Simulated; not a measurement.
A crystal relaxed with r2SCAN in a plane-wave code has space group Pm-3m (No. 221) and a = 2.976 Å.

```
atom  site       x       y       z
  Xx    1a  0.0000  0.0000  0.0000
   F    1b  0.5000  0.5000  0.5000
```

The r2SCAN gap is indirect, 0.04 eV (R to Γ), below the direct gap of 0.84 eV at Γ. (With 0.02 eV of smearing so small a gap leaves both edges partly filled, and it could close between the points sampled.) The HSE06 gap is indirect, 1.33 eV (R to Γ), below the direct gap of 2.29 eV at Γ. Meshes: r2SCAN 8×8×8, HSE06 6×6×6.

**Question.** Which element is Xx?
A. Li
B. Cu
C. Ag
D. Au

**Answer.** C. Xx is Ag: AgF in the CsCl-type structure. Ag is surrounded by 8 F at 2.58 Å; F is surrounded by 8 Ag at 2.58 Å.

(Calculated; spin-unpolarised; the phase may be known or hypothetical.)

The runs are scalar-relativistic, without spin-orbit coupling.

The meshes of the hybrids are coarse, so their gaps aren't converged to the digits shown.

Time and hardware: 6 timed runs behind this (inputs of 2 atoms) took 3.3 s to 1.8 min of wall time each (median 14 s), on 2 threads (processor not recorded). Of these: r2SCAN single point, 6.1 s; r2SCAN relaxation, 23 s; HSE06 single point, 1.8 min. This isn't a like-for-like benchmark. The program was a development build.
